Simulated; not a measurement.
Theory: DFT PBE, scalar-relativistic, plane waves, PAW. All cells share a 420 eV cutoff and Γ-centred k meshes spaced at most about 0.3 Å⁻¹ (about 0.25 or finer for metals, 2π included). No spin polarisation.

These are static total energies at zero pressure.

Two forms of SnP4 were relaxed alike.

A. Space group R-3m (No. 166), trigonal, a = 3.291 Å, c = 37.534 Å. Sn has 6 P at 3.28 Å and 6 Sn at 3.29 Å; P on its first site is surrounded by 3 P at 2.27 Å, 3 Sn at 3.28 Å and 6 P at 3.29 Å; P on its second site is surrounded by 3 P at 2.27 Å.

B. Space group P-3m1 (No. 164), trigonal, a = 3.292 Å, c = 11.922 Å. Sn is surrounded by 6 P at 3.28 Å and 6 Sn at 3.29 Å; around P on its first site lie 3 P at 2.27 Å, 3 Sn at 3.28 Å and 6 P at 3.29 Å; P on its second site is surrounded by 3 P at 2.27 Å.

**Question.** Which would you expect to be lower, and how large is the difference?

**Answer.** They are level within the accuracy (under 1 meV/atom apart). A has space group R-3m (No. 166), 23.5 Å³/atom and no gap on its mesh; B has space group P-3m1 (No. 164), 22.4 Å³/atom and no gap. A and B both hold P–P nets. Even the lower one lies +0.06 eV/atom against the reference forms of the elements (uncorrected), so neither is stable at this level. Both come from invented guesses. The lowest form computed isn't among them: it has space group P-1 (No. 2), 21.4 Å³/atom and lies 52 meV/atom below the best shown.

The k mesh leaves some 4 meV/atom of noise in the energy of each metallic cell. Weakly bound directions are ill-defined at this level, which has no dispersion term (R-3m, P-3m1), and this can change margins and order among such cells. Cells relaxed within their symmetry can be saddle points. Some candidate types were left out of the draw beforehand, so a known form may be missing.
